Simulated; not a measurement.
# PtCl2: the cell at several levels of theory

Cell and atoms of PtCl2, database structure are relaxed in turn with PBE-D3(BJ) and r2SCAN+rVV10.

Program: an electronic-structure code. PAW datasets, plane waves, zero pressure. Calculated at 0 K for a non-magnetic cell.

**1. The cell**

The symmetry is R-3m (No. 166, trigonal); conventional cell a = 13.239 Å, c = 9.083 Å, 25.53 Å³ an atom. Around Pt lie 4 Cl at 2.32 Å; around Cl lie 2 Pt at 2.32 Å.

The structure in full:

Space group R-3m:H (No. 166). a = 13.239 Å, b = 13.239 Å, c = 9.083 Å, α = 90.00°, β = 90.00°, γ = 120.00°
```json
{"atom": "Pt", "site": "18h", "symmetry": ".m", "x": "0.0845", "y": "0.1690", "z": "0.8475"}
{"atom": "Cl", "site": "18f", "symmetry": ".2", "x": "0.9133", "y": "0.5800", "z": "0.3333"}
{"atom": "Cl", "site": "18h", "symmetry": ".m", "x": "0.0825", "y": "0.9175", "z": "0.2965"}
```

**2. PBE-D3(BJ): cell and atoms**

The input, input.yaml:

```yaml
crystal:
  lattice:
    - [6.619476795, 3.8217567095, 3.0275752804]
    - [-6.619476795, 3.8217567095, 3.0275752804]
    - [0.0, -7.6435134189, 3.0275752804]
  atoms:
    - { symbol: Pt, position: [0.931999, 0.931999, 0.67852055] }
    - { symbol: Pt, position: [0.931999, 0.67852055, 0.931999] }
    - { symbol: Pt, position: [0.67852055, 0.931999, 0.931999] }
    - { symbol: Pt, position: [0.32147945, 0.068001, 0.068001] }
    - { symbol: Pt, position: [0.068001, 0.068001, 0.32147945] }
    - { symbol: Pt, position: [0.068001, 0.32147945, 0.068001] }
    - { symbol: Cl, position: [0.2466354, 0.0, 0.7533646] }
    - { symbol: Cl, position: [0.0, 0.7533646, 0.2466354] }
    - { symbol: Cl, position: [0.7533646, 0.2466354, 0.0] }
    - { symbol: Cl, position: [0.7533646, 0.0, 0.2466354] }
    - { symbol: Cl, position: [0.0, 0.2466354, 0.7533646] }
    - { symbol: Cl, position: [0.2466354, 0.7533646, 0.0] }
    - { symbol: Cl, position: [0.37894806, 0.13149949, 0.37894806] }
    - { symbol: Cl, position: [0.37894806, 0.37894806, 0.13149949] }
    - { symbol: Cl, position: [0.13149949, 0.37894806, 0.37894806] }
    - { symbol: Cl, position: [0.86850051, 0.62105194, 0.62105194] }
    - { symbol: Cl, position: [0.62105194, 0.86850051, 0.62105194] }
    - { symbol: Cl, position: [0.62105194, 0.62105194, 0.86850051] }
kpoints:
  mp_grid: { grid: [4, 4, 4] }
hamiltonian:
  xc: pbe
  dispersion: d3bj
scf:
  occupations: { method: fermi_dirac, width: 0.02 }
relax:
  f_tol: 0.005
  cell: {}
output:
  write_density: true
  write_potential: true
  elf: true
  volumetric_format: npy
```

After this run come: Relaxing with r2SCAN+rVV10.

**Question.** What will these runs give? Wanted: for each run, a; c; volume; space group; SCF geometries.

As calculated:

| level | a (Å) | c (Å) | volume (Å³/atom) | space group | SCF geometries |
| --- | --- | --- | --- | --- | --- |
| PBE-D3(BJ) | 13.113 | 8.627 | 23.790 | R-3m | 9 |
| r2SCAN+rVV10 | 13.025 | 8.589 | 23.370 | R-3m | 6 |

**Reading.** The first relaxation changed the volume by -6.8 % from the start. r2SCAN+rVV10 gives the smallest cell and PBE-D3(BJ) the largest; they differ by 1.8 % in volume, a mean of 0.6 % in length.

Wall time of the runs with 18 atoms in the input: PBE-D3(BJ) relaxation, 14 s; r2SCAN+rVV10 relaxation, 20 s. They ran on one NVIDIA H100 GPU, with 4 threads of AMD EPYC 7R13 (Zen 3). The times give a sense of scale, and aren't a controlled comparison. The hosts were shared, so the times are rough. The program was a development build.
